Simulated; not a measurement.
**Two states of CoCl2**

```
CELL_PARAMETERS angstrom
5.73150 0.00000 0.00000
0.00000 5.73150 0.00000
0.00000 0.00000 3.76761
ATOMIC_POSITIONS crystal
Co 0.00000 0.00000 0.00000
Co 0.50000 0.50000 0.50000
Cl 0.30400 0.30400 0.00000
Cl 0.69600 0.69600 0.00000
Cl 0.80400 0.19600 0.50000
Cl 0.19600 0.80400 0.50000
```

Method: PBE, with U_eff = 4.46 eV on Co d (all-electron-ortho-atomic projectors); PAW, plane waves to 420 eV, 4×4×6 Γ-centred mesh, gaussian occupations (width 0.0274 eV), atoms fixed.

State A: Co1 up, Co2 up (collinear spin). State B: Co1 up, Co2 down (collinear spin).

**Question.** Compare the two self-consistent states.

**Answer.** State B is lower by 10.3 meV an atom at zero smearing.

```csv
state,free energy (meV/atom),largest moment in a small sphere (μB),net moment (μB/cell),gap on mesh (eV),pressure (GPa),largest force (eV/Å)
A,10.3,2.68,6.00,2.43,1.4,0.05
B,0.0,2.65,0.00,2.88,1.1,0.05
```

Origin: a known structure type with other elements, at an estimated volume, so it need not be a known compound. Caveats: gaps of Fe, Co and Ni magnets come out low on these datasets.

Run times: of two timed runs behind this (inputs of 6 atoms), the shorter took 61 s of wall time and the longer 84 s, on one thread (processor not recorded). The program was a development build.
